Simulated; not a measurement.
The elements of this relaxed trial crystal are hidden behind letters.

```
lattice vectors (Å)
   4.6130    0.0000    0.0000
   0.0000    4.6130    0.0000
   0.0000    0.0000    4.6130
fractional positions
X 0.5000 0.5000 0.5000
Z 0.5000 0.0000 0.0000
Z 0.0000 0.0000 0.5000
Z 0.0000 0.5000 0.0000
Q 0.2517 0.7483 0.2517
Q 0.2517 0.2517 0.7483
Q 0.7483 0.7483 0.7483
Q 0.7483 0.2517 0.2517
```

Computed with an electronic-structure code, DFT PBE, scalar-relativistic, plane waves, PAW. Plane waves to 420 eV, a 6×6×6 mesh through Γ for the 8-atom cell and 0.02 eV Gaussian smearing; no spin polarisation.

| Quantity | Value |
| --- | --- |
| Space group | P-43m (No. 215) |
| Conventional cell | a = 4.613 Å |
| Volume per atom | 12.27 Å³ |
| Density | 4.81 g/cm³ |
| Energy over the elements | −1.718 eV/atom |
| Gap on the 6×6×6 mesh of the 8-atom cell | 1.29 eV |

Energies are uncorrected and count from the elements' standard states at the same level.

Question: X is an s-block element of period 3, Z is a d-block element of period 4 and Q is a p-block element of period 2. Which elements are they?

Answer: X = Mg, Z = Zn, Q = O, so the formula is MgZn3O4. Density times volume gives a mean mass of 4.81 × 12.27/1.6605 = 35.5 u per atom, and this set has 35.6 u. Among the elements that the hints allow, noble gases aside, only these give it. Around Mg lie 4 O at 1.98 Å; Zn is surrounded by 4 O at 2.00 Å; around O lie 1 Mg at 1.98 Å and 3 Zn at 2.00 Å.

Kohn–Sham gaps at this level usually fall short of measured ones. A later test with randomly moved atoms came back to the same energy, though modes that don't fit the test's cell weren't probed.

Wall time of the runs with 8 atoms in the input, where recorded: PBE single point, 7.9 s; PBE cell relaxation, 69 s. They ran on one thread of Intel Xeon at 2.5 GHz (Skylake/Cascade Lake). Launch command: `dft run input.yaml --threads 1 --pin off --max-ram 2560MiB --backend cpu --events-out ev --progress --plain --runs-dir out`. The times give a sense of scale, and aren't a controlled comparison. The hosts were shared with other jobs. The program was a development build.
